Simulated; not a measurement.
Method: DFT PBE, scalar-relativistic, plane waves, PAW. All cells share a 420 eV cutoff and Γ-centred k meshes spaced at most about 0.3 Å⁻¹ (about 0.25 or finer for metals, 2π included). Spin is collinear in cells that carry moments; the others ran without spin or lost their moments.

These are static total energies at zero pressure.

Two relaxed structures of YAlC4N4:

1. (no moments)

```
Y Al C N
1.0
     7.81632    0.00000    0.00000
     0.00000    7.81632    0.00000
     0.00000    0.00000    3.58921
Y Al C N
1 1 4 4
Direct
  0.50000 0.50000 0.00000
  0.00000 0.00000 0.00000
  0.18167 0.81833 0.00000
  0.81833 0.18167 0.00000
  0.18167 0.18167 0.00000
  0.81833 0.81833 0.00000
  0.28765 0.71235 0.00000
  0.71235 0.28765 0.00000
  0.28765 0.28765 0.00000
  0.71235 0.71235 0.00000
```

2. (parallel moments up to 0.3 μB)

```
Y Al C N
1.0
     6.26583    0.00000    0.00000
     0.00000    6.26583    0.00000
     0.00000    0.00000    6.26583
Y Al C N
1 1 4 4
Direct
  0.00000 0.00000 0.00000
  0.50000 0.50000 0.50000
  0.22131 0.22131 0.22131
  0.22131 0.77869 0.77869
  0.77869 0.22131 0.77869
  0.77869 0.77869 0.22131
  0.33053 0.33053 0.33053
  0.33053 0.66947 0.66947
  0.66947 0.33053 0.66947
  0.66947 0.66947 0.33053
```

Task: Which form is favoured at zero pressure, and by what margin per atom?

Result: Cell 1 is lower, by 42 meV/atom. Cell 1 has space group P4/mmm (No. 123), 21.9 Å³/atom and no gap on its mesh; cell 2 has space group P-43m (No. 215), 24.6 Å³/atom and no gap. The shortest distance is 1.17 Å (C–N) in cell 1 and 1.19 Å (C–N) in cell 2. Their magnetic states differ too. The denser one is the lower, and pressure would at first widen the difference. Even the lower one lies +0.06 eV/atom against the reference forms of the elements (uncorrected), a margin that errors in the energy of the gaseous reference can exceed. In cell 1, Y has 4 N at 2.35 Å; Al has 4 C at 2.01 Å; C is surrounded by 1 N at 1.17 Å and 1 Al at 2.01 Å; N is surrounded by 1 C at 1.17 Å and 1 Y at 2.35 Å. In cell 2, Y has 4 C at 2.40 Å; Al has 4 N at 1.84 Å; C is surrounded by 1 N at 1.19 Å and 1 Y at 2.40 Å; N has 1 C at 1.19 Å and 1 Al at 1.84 Å. Both come from invented guesses. The lowest form computed isn't among them: it has space group Cm (No. 8), 17.6 Å³/atom and lies 50 meV/atom below the best shown.

Another magnetic order may lie lower. Cells relaxed within their symmetry can be saddle points. Some types were kept out of the candidates beforehand, so the set may lack a known form.
